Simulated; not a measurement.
(111) slab cut from the bulk of YbO, 15 Å of vacuum:

```
CELL_PARAMETERS angstrom
3.40708 0.00000 0.00000
-1.70354 2.95061 0.00000
0.00000 0.00000 24.73653
ATOMIC_POSITIONS crystal
Yb 0.33333 0.66667 0.30320
O 0.66667 0.33333 0.35943
Yb 0.00000 0.00000 0.41566
O 0.33333 0.66667 0.47189
Yb 0.66667 0.33333 0.52811
O 0.00000 0.00000 0.58434
Yb 0.33333 0.66667 0.64057
O 0.66667 0.33333 0.69680
```

These are results of DFT PBE, scalar-relativistic, plane waves, PAW, not measurements. Settings: cutoff 420 eV, Γ-centred mesh 12×12×1 on the computed 8-atom cell, Gaussian smearing of 0.10 eV; no spin polarisation. A dipole correction removes the field between periodic images along c.

This base run converges in 24 iterations with a largest force of 5.081 eV/Å and a work function of 8.87 eV on the top face.

Settings are then changed, some of them on purpose to poor values; changes count from the base run, and γ keeps the base's bulk energy.

**Question.** What happens with isolated along c?

**Answer.** It converges in 27 iterations; ΔE at zero smearing (meV/atom) 0.0, Δγ (J/m²) 0.000, Δφ top (eV) 0.00, largest force (eV/Å) 5.081.

**Question.** What happens with occupations fermi-dirac 0.3 eV?

**Answer.** It converges in 25 iterations; ΔE at zero smearing (meV/atom) -28.6, Δγ (J/m²) -0.182, Δφ top (eV) -0.33, largest force (eV/Å) 5.281.

**Question.** What happens with the slab 2 repeats of the bulk cell thinner?

**Answer.** It converges in 19 iterations; ΔE at zero smearing (meV/atom) +480.5, Δγ (J/m²) -0.014, Δφ top (eV) -0.05, largest force (eV/Å) 5.144.

**Question.** What happens with k mesh 1×12×1?

**Answer.** It converges in 28 iterations; ΔE at zero smearing (meV/atom) +194.1, Δγ (J/m²) +1.237, Δφ top (eV) -0.44, largest force (eV/Å) 5.470.

**Question.** What happens with the slab 3 repeats of the bulk cell thinner?

**Answer.** It converges in 14 iterations; ΔE at zero smearing (meV/atom) +1143.4, Δγ (J/m²) -0.496, Δφ top (eV) -0.62, largest force (eV/Å) 4.969.

Settings at which electrons spill into the vacuum are left out.

Spin-orbit coupling is left out, which matters for the bands of heavy elements. Without a Hubbard U the f levels lie too near the Fermi level, so gaps, band edges and the localisation of f electrons are unreliable. The rocksalt structure is a prototype's; whether YbO takes it wasn't checked.

Wall time of the runs: PBE cell relaxation (2 atoms), 9.2 s; PBE single point (6 runs, 2 to 8 atoms), 3.8 to 39 s each. They ran on 2 threads of Intel Xeon Platinum 8488C (Sapphire Rapids). Launch command: `dft run input.yaml --threads 2 --pin off --max-ram 5632MiB --backend cpu --events-out ev --progress --plain --runs-dir out`. Each time covers all that its run computed. The hosts were shared with other jobs. The program was a development build.
